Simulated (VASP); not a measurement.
**BeTe in VASP 6.6.1, single-point calculation**

INCAR

```
ISMEAR = -1
NELM = 120
LWAVE = .FALSE.
GGA = PE
ENCUT = 520
IBRION = -1
NSW = 0
PREC = Accurate
LREAL = .FALSE.
LCHARG = .FALSE.
EDIFF = 1E-7
ISIF = 2
NBANDS = 11
SIGMA = 0.02
LASPH = .TRUE.
```

KPOINTS

```
KPOINTS created by Atomic Simulation Environment
0
Gamma
8 8 8
0 0 0
```

POSCAR

```
Be Te
 1.0000000000000000
     3.2852999999999999    0.0288000000000000    0.0108000000000000
     0.0288000000000000    3.4397000000000002    0.0378000000000000
     0.0108000000000000    0.0378000000000000    3.1669000000000000
 Be  Te
   1   1
Cartesian
  0.0672248400000000  3.3579992299999999  0.3397397000000000
  1.4137850399999998  1.7552779800000002  1.5066032700000000
```

The recommended PBE PAW datasets give the neutral cell 8 valence electrons.

Command

```
mpirun -np 1 vasp_std
```

Task: How does this run end, and what does it give?

Result: It converged. Results: gap between bands v and c on the k mesh -3.10 eV (bands overlap: a metal); least direct gap on the k mesh 0.13 eV; pressure 8.9 GPa; largest force 0.42 eV/Å. Band v is the last that the valence electrons fill when counted band by band, and c is the next.

OSZICAR

```
N       E                     dE             d eps       ncg     rms          rms(c)
DAV:   1     0.191073180957E+02    0.19107E+02   -0.31616E+03  5720   0.587E+02
DAV:   2    -0.449125742244E+01   -0.23599E+02   -0.22850E+02  7654   0.932E+01
DAV:   3    -0.541515101422E+01   -0.92389E+00   -0.91166E+00  7459   0.188E+01
DAV:   4    -0.542263974009E+01   -0.74887E-02   -0.74865E-02  6991   0.201E+00
DAV:   5    -0.542273810799E+01   -0.98368E-04   -0.98365E-04  7194   0.237E-01    0.951E+00
DAV:   6    -0.537150424574E+01    0.51234E-01   -0.83374E-02  6779   0.111E+00    0.574E+00
DAV:   7    -0.536136340542E+01    0.10141E-01   -0.70267E-02  7000   0.111E+00    0.583E-01
DAV:   8    -0.536039929845E+01    0.96411E-03   -0.83766E-03  6455   0.479E-01    0.203E-01
DAV:   9    -0.536039397554E+01    0.53229E-05   -0.23531E-04  7204   0.986E-02    0.760E-02
DAV:  10    -0.536037804705E+01    0.15928E-04   -0.37054E-05  6386   0.254E-02    0.304E-02
DAV:  11    -0.536037696736E+01    0.10797E-05   -0.30499E-06  7015   0.964E-03    0.519E-03
DAV:  12    -0.536037661117E+01    0.35619E-06   -0.52491E-07  6509   0.345E-03    0.260E-03
DAV:  13    -0.536037667218E+01   -0.61003E-07   -0.28355E-08  3928   0.105E-03
   1 F= -.53603767E+01 E0= -.53599635E+01  d E =-.826343E-03
```

On sound settings PBE gives a gap of -2.97 eV on its mesh and a pressure of 8.6 GPa for the intended cell.

The VASP run behind this (2 atoms in its input) took 40 s on one MPI rank of Intel Xeon Platinum 8488C. The host was shared, so the time is rough.
